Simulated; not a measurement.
Cost of a DFT run on Sr₃V₂O₈

```yaml
crystal:
  lattice:
    - [2.8107010382, 1.622759001, 6.6999]
    - [-2.8107010382, 1.622759001, 6.6999]
    - [0.0, -3.245518002, 6.6999]
  atoms:
    - { symbol: Sr, position: [0.0, 0.0, 0.0] }
    - { symbol: Sr, position: [0.7981154055, 0.7981154055, 0.7981154055] }
    - { symbol: Sr, position: [0.2018845945, 0.2018845945, 0.2018845945] }
    - { symbol: V, position: [0.5939941018, 0.5939941018, 0.5939941018] }
    - { symbol: V, position: [0.4060058982, 0.4060058982, 0.4060058982] }
    - { symbol: O, position: [0.6785419897, 0.6785419897, 0.6785419897] }
    - { symbol: O, position: [0.3214580103, 0.3214580103, 0.3214580103] }
    - { symbol: O, position: [0.7316924677, 0.2321709102, 0.7316924677] }
    - { symbol: O, position: [0.7316924677, 0.7316924677, 0.2321709102] }
    - { symbol: O, position: [0.2321709102, 0.7316924677, 0.7316924677] }
    - { symbol: O, position: [0.2683075323, 0.7678290898, 0.2683075323] }
    - { symbol: O, position: [0.7678290898, 0.2683075323, 0.2683075323] }
    - { symbol: O, position: [0.2683075323, 0.2683075323, 0.7678290898] }
kpoints:
  mp_grid: { grid: [5, 5, 5] }
scf:
  occupations: { method: fermi_dirac, width: 0.02 }
hamiltonian:
  xc: r2scan
  pseudopotentials: { kind: paw }
output:
  forces: true
  stress: true
  populations: true
  efg:
    quadrupole_moments_barn: { Sr: 0.305, V: -0.052, O: -0.02558 }
    contact_densities: true
```

```sh
dft run input.yaml --threads 1 --pin off --max-ram 2560MiB --backend cpu --events-out ev --progress --plain --runs-dir out
```

It runs on 1 thread of Intel Xeon Platinum 8259CL CPU @ 2.50GHz (Skylake/Cascade Lake) (x86_64; 4 cores open to the job, memory cap 2.5 GiB, no GPU), a shared host with a load of 0.7 a core.

Problem. How much time and memory should be set aside?

Solution. About 58 s of wall time (58 s of CPU time) and 1.6 GiB. The run holds 104 valence electrons in 65 bands, about 4621 plane waves a k-point and 19 irreducible k-points, and took 9 SCF iterations. Times on a shared host vary by tens of per cent.
